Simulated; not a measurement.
## Cd3Hg2Se5: competing structures

The calculation used DFT PBE, scalar-relativistic, plane waves, PAW. Settings: cutoff 420 eV, Γ-centred meshes spaced at most about 0.3 Å⁻¹, and about 0.25 Å⁻¹ or finer for metals (2π included), Gaussian smearing. No spin polarisation.

Formation energies are uncorrected and refer to the elements' standard structures at the same level. The references include crystalline Hg.

All energies are static (0 K, no zero-point motion). Only the structures computed here compete, so a lower one can exist. The k mesh leaves some 4 meV/atom of noise in the energy of each metallic cell. Spin–orbit coupling, which can matter for Hg, is left out. The reference form of Se is held partly by dispersion forces, which this level lacks.

Invented guesses were relaxed alike, and ends that match in structure were merged. ΔE counts from the first row. Coordination counts Se atoms around Cd and Hg (those within 1.25 times the shortest such distance or 1.15 times the sum of covalent radii, 1.27 where that leaves under three). The ends were matched against large subsets of the Crystallography Open Database and the Materials Project, so a missing match doesn't prove that a structure is unreported.

```
#                            reached from  type and space group  atoms  Å³/atom  coordination  ΔE (meV/atom)  gap on mesh (eV)  in databases
1  Cd and Hg ordered on zinc blende sites         R3m (No. 160)     10     30.1    Cd 4, Hg 4              0              0.00      no match
2  Cd and Hg ordered on zinc blende sites       I-4m2 (No. 119)     10     30.1    Cd 4, Hg 4              0              0.00      no match
3  Cd and Hg ordered on zinc blende sites       I-4m2 (No. 119)     10     30.1    Cd 4, Hg 4              2              0.00      no match
```

The first two are tied within the noise. The first: Space group R3m (No. 160), trigonal, a = 4.401 Å, c = 53.844 Å. Cd on its first site is surrounded by 4 Se at 2.69 Å; around Cd on its second site lie 4 Se at 2.69 Å; Cd on its third site is surrounded by 4 Se at 2.69 Å; around Hg on its first site lie 4 Se at 2.70–2.71 Å; Se on its first site has 4 Hg at 2.70 Å; 5 more sites not described. Its energy over the elements is −0.47 eV/atom. Whether it is stable depends on the other phases of the system, which aren't compared here. An observed structure of this formula, if there is one, may be missing.

```yaml
crystal:
  lattice:
    - [2.20055, 1.27049, 17.94796]
    - [-2.20055, 1.27049, 17.94796]
    - [0.00000, -2.54097, 17.94796]
  atoms:
    - { symbol: Cd, position: [0.19943, 0.19943, 0.19943] }
    - { symbol: Cd, position: [0.79996, 0.79996, 0.79996] }
    - { symbol: Cd, position: [0.40036, 0.40036, 0.40036] }
    - { symbol: Hg, position: [0.00042, 0.00042, 0.00042] }
    - { symbol: Hg, position: [0.59969, 0.59969, 0.59969] }
    - { symbol: Se, position: [0.64992, 0.64992, 0.64992] }
    - { symbol: Se, position: [0.24933, 0.24933, 0.24933] }
    - { symbol: Se, position: [0.84983, 0.84983, 0.84983] }
    - { symbol: Se, position: [0.45028, 0.45028, 0.45028] }
    - { symbol: Se, position: [0.05077, 0.05077, 0.05077] }
```

The second: Space group I-4m2 (No. 119), tetragonal, a = 4.401 Å, c = 31.083 Å. Cd on a site of symmetry 2mm has 4 Se at 2.68–2.69 Å; Cd on a site of symmetry -4m2 is surrounded by 4 Se at 2.69 Å; Hg is surrounded by 4 Se at 2.71 Å; Se on a site of symmetry 2mm is surrounded by 2 Cd at 2.68 Å and 2 Hg at 2.71 Å; 2 more sites not described. Counting Se atoms around Cd and Hg, the first and the second both have Cd 4, Hg 4. Cells relaxed within their symmetry can be saddle points.
